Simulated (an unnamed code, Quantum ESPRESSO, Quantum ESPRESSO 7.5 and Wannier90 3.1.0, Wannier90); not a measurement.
**Ballistic channels from Wannier functions: straight Sb chain, spacing 2.56 Å**

How many channels does the wire offer, and does a small Wannier basis get them right? The wire: straight Sb chain, spacing 2.56 Å.

Method: plane-wave DFT, PBE, PseudoDojo norm-conserving pseudopotentials (cross-check by the unnamed code with PAW datasets), in Quantum ESPRESSO 7.5 and Wannier90 3.1.0.

## Step 1: The starting structure

The cell holds 1 atom: 1 Sb. Cell: a = 8.000 Å, b = 8.000 Å, c = 2.558 Å, α = 90.0°, β = 90.0°, γ = 90.0°. Vacuum lies along a and b. The structure's axis is c.

## Step 2: SCF with pw.x

Contents of scf.in:

```
&control
  prefix = 'scf'
  outdir = './out'
  pseudo_dir = './pseudo'
  calculation = 'scf'
  tprnfor = .true.
/
&system
  ibrav = 0
  nat = 1
  ntyp = 1
  ecutwfc = 72
  ecutrho = 288
  occupations = 'smearing'
  smearing = 'mv'
  degauss = 0.005
/
&electrons
  conv_thr = 1e-07
  mixing_beta = 0.4
  electron_maxstep = 120
  mixing_mode = 'local-TF'
/
ATOMIC_SPECIES
  Sb  121.7600  Sb.dojo-sr-pbe-0.4.1-standard.upf
CELL_PARAMETERS angstrom
  8.00000000000000 0.00000000000000 0.00000000000000
  0.00000000000000 8.00000000000000 0.00000000000000
  0.00000000000000 0.00000000000000 2.55750000000000
ATOMIC_POSITIONS crystal
  Sb  0.000000000000 0.000000000000 0.000000000000
K_POINTS automatic
  1 1 28 0 0 0
```

Run with:

```console
$ OMP_NUM_THREADS=1 mpirun -n 2 pw.x -nk 2 -in scf.in > scf.out
```

The log of the run:

```text
Program PWSCF v.7.5 starts
[citation notice left out]

     Parallel version (MPI & OpenMP), running on       2 processor cores
     Number of MPI processes:                 2
     Threads/MPI process:                     1

     MPI processes distributed on     1 nodes
[...]
Current dimensions of program PWSCF are:
     Max number of different atomic species (ntypx) = 10
     Max number of k-points (npk) =  40000
     Max angular momentum in pseudopotentials (lmaxx) =  4
     Message from routine setup:
     using ibrav=0 with symmetry is DISCOURAGED, use correct ibrav instead

     K-points division:     npool     =       2
     Subspace diagonalization in iterative solution of the eigenvalue problem:
     a serial algorithm will be used

     G-vector sticks info
     --------------------
     sticks:   dense  smooth     PW     G-vecs:    dense   smooth      PW
     Sum        5241    5241   1513                91083    91083   14151

     Using Slab Decomposition

     bravais-lattice index     =            0
     lattice parameter (alat)  =      15.1178  a.u.
     unit-cell volume          =    1104.5674 (a.u.)^3
     number of atoms/cell      =            1
     number of atomic types    =            1
     number of electrons       =        15.00
     number of Kohn-Sham states=           12
     kinetic-energy cutoff     =      72.0000  Ry
     charge density cutoff     =     288.0000  Ry
     scf convergence threshold =      1.0E-07
     mixing beta               =       0.4000
     number of iterations used =            8  local-TF  mixing
     Exchange-correlation= PBE
                           (   1   4   3   4   0   0   0)

     celldm(1)=  15.117809  celldm(2)=   0.000000  celldm(3)=   0.000000
     celldm(4)=   0.000000  celldm(5)=   0.000000  celldm(6)=   0.000000

     crystal axes: (cart. coord. in units of alat)
               a(1) = (   1.000000   0.000000   0.000000 )
               a(2) = (   0.000000   1.000000   0.000000 )
               a(3) = (   0.000000   0.000000   0.319688 )

     reciprocal axes: (cart. coord. in units 2 pi/alat)
               b(1) = (  1.000000  0.000000  0.000000 )
               b(2) = (  0.000000  1.000000  0.000000 )
               b(3) = (  0.000000  0.000000  3.128055 )

     PseudoPot. # 1 for Sb read from file:
     ./pseudo/Sb.dojo-sr-pbe-0.4.1-standard.upf
     Pseudo is Norm-conserving + core correction, Zval = 15.0
     Generated using ONCVPSP code by D. R. Hamann
     Using radial grid of 1434 points,  6 beta functions with:
                l(1) =   0
                l(2) =   0
                l(3) =   1
                l(4) =   1
                l(5) =   2
                l(6) =   2

     atomic species   valence    mass     pseudopotential
     Sb               15.00   121.76000     Sb( 1.00)

     16 Sym. Ops., with inversion, found

   Cartesian axes

     site n.     atom                  positions (alat units)
         1        Sb     tau(   1) = (   0.0000000   0.0000000   0.0000000  )

     number of k points=    15  Marzari-Vanderbilt smearing, width (Ry)=  0.0050
                       cart. coord. in units 2pi/alat
        k(    1) = (   0.0000000   0.0000000   0.0000000), wk =   0.0714286
        k(    2) = (   0.0000000   0.0000000   0.1117162), wk =   0.1428571
        k(    3) = (   0.0000000   0.0000000   0.2234325), wk =   0.1428571
        k(    4) = (   0.0000000   0.0000000   0.3351487), wk =   0.1428571
        k(    5) = (   0.0000000   0.0000000   0.4468650), wk =   0.1428571
        k(    6) = (   0.0000000   0.0000000   0.5585812), wk =   0.1428571
        k(    7) = (   0.0000000   0.0000000   0.6702974), wk =   0.1428571
        k(    8) = (   0.0000000   0.0000000   0.7820137), wk =   0.1428571
        k(    9) = (   0.0000000   0.0000000   0.8937299), wk =   0.1428571
        k(   10) = (   0.0000000   0.0000000   1.0054462), wk =   0.1428571
[...]
k(   15) = (   0.0000000   0.0000000  -1.5640274), wk =   0.0714286

     Dense  grid:    91083 G-vectors     FFT dimensions: (  81,  81,  27)

     Estimated max dynamical RAM per process >     112.19 MB

     Estimated total dynamical RAM >     202.13 MB

     Initial potential from superposition of free atoms

     starting charge      14.9994, renormalised to      15.0000

     negative rho (up, down):  2.799E-07 0.000E+00
     Starting wfcs are    9 randomized atomic wfcs +    3 random wfcs

     total cpu time spent up to now is        0.9 secs

     per-process dynamical memory:    62.7 Mb

     Self-consistent Calculation

     iteration #  1     ecut=    72.00 Ry     beta= 0.40
     Davidson diagonalization with overlap
     ethr =  1.00E-02,  avg # of iterations =  7.5

     Threshold (ethr) on eigenvalues was too large:
     Diagonalizing with lowered threshold

     Davidson diagonalization with overlap
     ethr =  4.23E-05,  avg # of iterations =  9.5

     total cpu time spent up to now is        7.6 secs

     total energy              =    -181.81529022 Ry
     estimated scf accuracy    <       0.00696406 Ry

     iteration #  2     ecut=    72.00 Ry     beta= 0.40
[...]
total energy              =    -181.81333208 Ry
     estimated scf accuracy    <       0.00405523 Ry

     iteration #  3     ecut=    72.00 Ry     beta= 0.40
[...]
total energy              =    -181.81371484 Ry
     estimated scf accuracy    <       0.00037449 Ry

     iteration #  4     ecut=    72.00 Ry     beta= 0.40
[...]
total energy              =    -181.81368263 Ry
     estimated scf accuracy    <       0.00018032 Ry

     iteration #  5     ecut=    72.00 Ry     beta= 0.40
[...]
total energy              =    -181.81372619 Ry
     estimated scf accuracy    <       0.00000867 Ry

     iteration #  6     ecut=    72.00 Ry     beta= 0.40
[...]
total energy              =    -181.81372848 Ry
     estimated scf accuracy    <       0.00000212 Ry

     iteration #  7     ecut=    72.00 Ry     beta= 0.40
[...]
negative rho (up, down):  9.111E-07 0.000E+00

[...]
total energy              =    -181.81372971 Ry
     estimated scf accuracy    <       0.00000042 Ry

     iteration #  8     ecut=    72.00 Ry     beta= 0.40
[...]
End of self-consistent calculation

          k = 0.0000 0.0000 0.0000 ( 11485 PWs)   bands (ev):

   -31.4927 -30.8319 -30.8316 -30.7421 -30.7421 -13.0764  -4.1627  -4.1627
     1.2164   2.5291   3.4868   4.1626

          k = 0.0000 0.0000 0.1117 ( 11445 PWs)   bands (ev):

   -31.4814 -30.8313 -30.8311 -30.7462 -30.7462 -13.0471  -4.1295  -4.1295
     1.2444   2.5579   3.5152   4.1925

          k = 0.0000 0.0000 0.2234 ( 11429 PWs)   bands (ev):

   -31.4481 -30.8299 -30.8297 -30.7585 -30.7585 -12.9590  -4.0300  -4.0300
     1.3284   2.6442   3.5997   4.2820

          k = 0.0000 0.0000 0.3351 ( 11437 PWs)   bands (ev):

   -31.3942 -30.8278 -30.8276 -30.7784 -30.7784 -12.8115  -3.8651  -3.8651
     1.4673   2.7881   3.7409   4.4311

          k = 0.0000 0.0000 0.4469 ( 11425 PWs)   bands (ev):

   -31.3222 -30.8249 -30.8247 -30.8047 -30.8047 -12.6037  -3.6365  -3.6365
     1.6586   2.9895   3.9386   4.6390

          k = 0.0000 0.0000 0.5586 ( 11461 PWs)   bands (ev):

   -31.2358 -30.8360 -30.8360 -30.8216 -30.8214 -12.3341  -3.3462  -3.3462
     1.8901   3.2485   3.9648   4.1929

[...]
the Fermi energy is    -2.1073 ev

!    total energy              =    -181.81372976 Ry
     estimated scf accuracy    <       0.00000002 Ry
     smearing contrib. (-TS)   =      -0.00012492 Ry
     internal energy E=F+TS    =    -181.81360484 Ry

     The total energy is F=E-TS. E is the sum of the following terms:
     one-electron contribution =    -222.03959094 Ry
     hartree contribution      =     112.28619500 Ry
     xc contribution           =     -45.42570073 Ry
     ewald contribution        =     -26.63450817 Ry

     convergence has been achieved in   8 iterations

     Forces acting on atoms (cartesian axes, Ry/au):

     atom    1 type  1   force =     0.00000000    0.00000000    0.00000000

     Total force =     0.000000     Total SCF correction =     0.000000

[...]
=------------------------------------------------------------------------------=
   JOB DONE.
=------------------------------------------------------------------------------=
```

Run time: 27 s. Hardware: 2 MPI ranks of Arm Neoverse V1, shared host; peak memory 0.25 GiB; 53 s of CPU time.

Numbers from this step:

| Quantity | Value |
| --- | --- |
| free energy | -2473.7018 eV |
| Fermi energy | -2.107 eV |

The program's own clock; routines nest. Time by routine:

```
  routine  wall time (s)  calls
    PWSCF          26.18      1
electrons          25.08      1
  c_bands          17.86      9
     fftw          17.33   6000
  cegterg          17.16     72
    h_psi          16.16    388
 vloc_psi          15.52    388
  mix_rho           3.61      9
 sum_band           2.98      9
     ffts           2.26    722
 init_run           0.89      1
  wfcinit           0.63      1
 v_of_rho            0.6      9
init_us_2           0.33    160
```

The run needed 8 iterations to bring the estimated error under 1e-07 Ry.

## Step 3: Full uniform mesh without symmetry

Wannier90 needs the states on a whole uniform mesh, listed point by point, without symmetry.

Contents of nscf.in:

```
&control
  prefix = 'nscf'
  outdir = './out'
  pseudo_dir = './pseudo'
  calculation = 'nscf'
/
&system
  ibrav = 0
  nat = 1
  ntyp = 1
  ecutwfc = 72
  ecutrho = 288
  occupations = 'smearing'
  smearing = 'mv'
  degauss = 0.005
  nosym = .true.
  noinv = .true.
  nbnd = 17
/
&electrons
  conv_thr = 1e-09
  mixing_beta = 0.4
  electron_maxstep = 120
  mixing_mode = 'local-TF'
  diago_full_acc = .true.
/
ATOMIC_SPECIES
  Sb  121.7600  Sb.dojo-sr-pbe-0.4.1-standard.upf
CELL_PARAMETERS angstrom
  8.00000000000000 0.00000000000000 0.00000000000000
  0.00000000000000 8.00000000000000 0.00000000000000
  0.00000000000000 0.00000000000000 2.55750000000000
ATOMIC_POSITIONS crystal
  Sb  0.000000000000 0.000000000000 0.000000000000
K_POINTS crystal
14
  0.0000000000 0.0000000000 0.0000000000 0.0714285714
  0.0000000000 0.0000000000 0.0714285714 0.0714285714
  0.0000000000 0.0000000000 0.1428571429 0.0714285714
  0.0000000000 0.0000000000 0.2142857143 0.0714285714
  0.0000000000 0.0000000000 0.2857142857 0.0714285714
  0.0000000000 0.0000000000 0.3571428571 0.0714285714
  0.0000000000 0.0000000000 0.4285714286 0.0714285714
  0.0000000000 0.0000000000 0.5000000000 0.0714285714
  0.0000000000 0.0000000000 0.5714285714 0.0714285714
  0.0000000000 0.0000000000 0.6428571429 0.0714285714
  0.0000000000 0.0000000000 0.7142857143 0.0714285714
  0.0000000000 0.0000000000 0.7857142857 0.0714285714
  0.0000000000 0.0000000000 0.8571428571 0.0714285714
  0.0000000000 0.0000000000 0.9285714286 0.0714285714
```

Run with:

```console
$ cp -r out/scf.save out/nscf.save
$ cp out/scf.xml out/nscf.xml
$ OMP_NUM_THREADS=1 mpirun -n 2 pw.x -nk 1 -in nscf.in > nscf.out
```

The log of the run:

```text
[banner, memory and clock lines left out]
Program PWSCF v.7.5 starts
[citation notice left out]

[...]
bravais-lattice index     =            0
     lattice parameter (alat)  =      15.1178  a.u.
     unit-cell volume          =    1104.5674 (a.u.)^3
     number of atoms/cell      =            1
     number of atomic types    =            1
     number of electrons       =        15.00
     number of Kohn-Sham states=           17
     kinetic-energy cutoff     =      72.0000  Ry
     charge density cutoff     =     288.0000  Ry
     Exchange-correlation= PBE
                           (   1   4   3   4   0   0   0)

[...]
PseudoPot. # 1 for Sb read from file:
     ./pseudo/Sb.dojo-sr-pbe-0.4.1-standard.upf
     Pseudo is Norm-conserving + core correction, Zval = 15.0
     Generated using ONCVPSP code by D. R. Hamann
     Using radial grid of 1434 points,  6 beta functions with:
                l(1) =   0
                l(2) =   0
                l(3) =   1
                l(4) =   1
                l(5) =   2
                l(6) =   2

     atomic species   valence    mass     pseudopotential
     Sb               15.00   121.76000     Sb( 1.00)

     No symmetry found

[...]
number of k points=    14  Marzari-Vanderbilt smearing, width (Ry)=  0.0050
[...]
Dense  grid:    91083 G-vectors     FFT dimensions: (  81,  81,  27)

     The potential is recalculated from file :
     ./out/nscf.save/charge-density

     Starting wfcs are    9 randomized atomic wfcs +    8 random wfcs

     Band Structure Calculation
     Davidson diagonalization with overlap

     ethr =  6.67E-12,  avg # of iterations = 88.1

     End of band structure calculation

          k = 0.0000 0.0000 0.0000 ( 11485 PWs)   bands (ev):

   -31.4950 -30.8340 -30.8338 -30.7444 -30.7444 -13.0772  -4.1633  -4.1633
     1.2159   2.5294   3.4867   4.1628   4.1628   4.7433   6.6765   6.6765
     7.0734

          k = 0.0000 0.0000 0.2234 ( 11429 PWs)   bands (ev):

   -31.4503 -30.8320 -30.8319 -30.7608 -30.7608 -12.9598  -4.0305  -4.0305
     1.3279   2.6445   3.5996   4.2822   4.2822   4.8445   6.7970   6.7970
     7.1832

[...]
the Fermi energy is    -2.1307 ev
     (compare with:    -2.1073 eV, computed in scf)

[...]
```

Wall time 44 s (2 MPI ranks); peak memory 0.12 GiB; 87 s of CPU time.

This step gave:

- Fermi energy: -2.131 eV

The program's own clock; routines nest. Time by routine:

```
     routine  wall time (s)  calls
       PWSCF          43.23      1
   electrons          43.02      1
     c_bands          43.02      1
     cegterg          42.16     68
       h_psi          36.37   1316
    vloc_psi          34.86   1316
        fftw             33  23970
h_psi:calbec            0.7   1316
      calbec           0.69   1316
  add_vuspsi           0.65   1316
     cdiaghg           0.39   1248
       g_psi           0.27   1234
    init_run           0.14      1
      hinit0           0.06      1
```

(Part 1 of 5 ends here.)

[Logs are printed without paths, hosts, clocks, repeated set-up lines and the standing remarks that a program may print on its own settings, such as how far it seeks lower states.]

[Hosts, paths, dates, database ids (printed as entryN), source tags and the programs' standing remarks are cut or masked in the printed files.]

[Maps of the electrostatic potential energy from the unnamed code leave out the sawtooth potential of an applied field or a dipole correction, so their vacuum need not be flat; planar profiles and work functions include it.]
